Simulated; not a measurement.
# ThGe2 (AlB2 type): a single-point run

Aim: a sound single-point run of ThGe2 (AlB2 type). The structure is shown as the input types it.

Method: DFT PBE, scalar-relativistic, plane waves, PAW.

### 1 The structure to begin with

It takes space group P6/mmm (No. 191, hexagonal). The conventional cell has a = 4.450 Å, b = 4.450 Å, c = 4.032 Å, α = 90.00°, β = 90.00°, γ = 120.00°. Around Th (site symmetry 6/mmm) lie 12 Ge at 3.27 Å. Ge (site symmetry -6m2) has 3 Ge at 2.57 Å as nearest neighbours.

Coordinates:

```
Th Ge
1.0
     4.44978    0.00000    0.00000
    -2.22489    3.85362    0.00000
     0.00000    0.00000    4.03209
Th Ge
1 2
Direct
  0.00000 0.00000 0.00000
  0.33333 0.66667 0.50000
  0.66667 0.33333 0.50000
```

### 2 Running it

input.yaml reads:

```yaml
crystal:
  lattice:
    - [4.449778006002, 0.0, 0.0]
    - [-2.224889003001, 3.853620794399, 0.0]
    - [0.0, 0.0, 4.0320893037]
  atoms:
    - { symbol: Th, position: [0.0, 0.0, 0.0] }
    - { symbol: Ge, position: [0.3333333333333, 0.6666666666667, 0.5] }
    - { symbol: Ge, position: [0.6666666666667, 0.3333333333333, 0.5] }
basis:
  ecutwfc: 420
  ecutrho_ratio: 4
kpoints:
  mp_grid: { grid: [10, 10, 8] }
hamiltonian:
  xc: pbe
scf:
  occupations: { method: fixed }
  max_iter: 50
output:
  forces: true
  stress: true
```

Command:

```sh
$ dft run input.yaml --threads 2 --pin off --max-ram 3072MiB --backend cpu --events-out ev --progress --plain --runs-dir out
```

What happens when this is run?

The program finished normally, with warnings (band overlap at count, metallic iterate, unresolved pair at count). Its log warns: «a fill by count may have filled part of one level: at k-index 3 the highest filled band, 12.388053 eV, and the lowest empty band, 12.388053 eV, stand 8.882e-15 eV apart ...»

In the input, scf.occupations.method is fixed; scf.occupations.width is missing. What could go wrong: fixed occupations where they can't hold. It still converged here, which does not make the setting sound.

Run again and compare: set scf.occupations.method to gaussian and scf.occupations.width to 0.05.

Of two timed runs behind this (inputs of 3 atoms), the shorter needed 6.6 s of wall time and the longer 39 s, on 2 threads of Intel Xeon Platinum 8259CL (Skylake/Cascade Lake). Of these: PBE single point, 39 s. The hosts were shared with other jobs. The program was a development build.
